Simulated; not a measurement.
# Al3In2N5: computed properties

All numbers below come from an electronic-structure code, DFT PBE, scalar-relativistic, plane waves, PAW.

Cutoff 420 eV; k points 12×12×12 on the computed 10-atom cell (Γ-centred); Gaussian smearing, width 0.02 eV; no spin polarisation.

The structure is relaxed at this level of theory with its symmetry kept, and needn't be the ground state of this composition.

Space group I4/mmm (No. 139), tetragonal, a = 3.107 Å, c = 21.836 Å. Al on a site of symmetry 4/mmm has 6 N at 2.20–2.24 Å; around Al on a site of symmetry 4mm lie 1 N at 1.95 Å and 5 N at 2.20–2.22 Å; In is surrounded by 6 N at 2.20–2.26 Å; around N on a site of symmetry 4mm lie 4 In at 2.20 Å and 2 Al at 2.22–2.24 Å; around N on a second site of symmetry 4mm lie 1 Al at 1.95 Å, 4 Al at 2.20 Å and 1 In at 2.26 Å; around N on a site of symmetry 4/mmm lie 4 Al at 2.20 Å and 2 In at 2.25 Å.

```json
{
 "Volume per atom": "71.1 bohr³",
 "Formation energy from the elements' standard states (uncorrected)": "-0.327 eV/atom",
 "Kohn–Sham band gap": "1.72 eV",
 "Orbital (Löwdin) character of the top 1 eV of the valence band": "N 2p 90 %",
 "Orbital (Löwdin) character of the lowest 1 eV of the conduction band": "Al 3s 42 %, In 5s 27 %, N 2s 15 %, N 2p 9 %",
 "Bader charge by site (e)": "Al (1 in the cell) 2.37, Al (2 in the cell) 2.41, In (2 in the cell) 1.63, N (2 in the cell) -1.86, N (2 in the cell) -2.30, N (1 in the cell) -2.15"
}
```

The cell was found from a structure generator's guess, not taken from experiment. Kohn–Sham gaps at this level usually fall short of measured ones. Löwdin shares on free-atom orbitals overweight diffuse shells in the empty bands.

Wall-clock times with 10 atoms in the input, where recorded: PBE cell relaxation, 3.1 min; PBE single point, 5.7 min. They ran on one thread of Arm Neoverse V1. Launch command: `dft run input.yaml --threads 1 --pin off --max-ram 2560MiB --backend cpu --events-out ev --progress --plain --runs-dir out`. Each time covers all that its run computed. The hosts were shared, and the program was a development build.
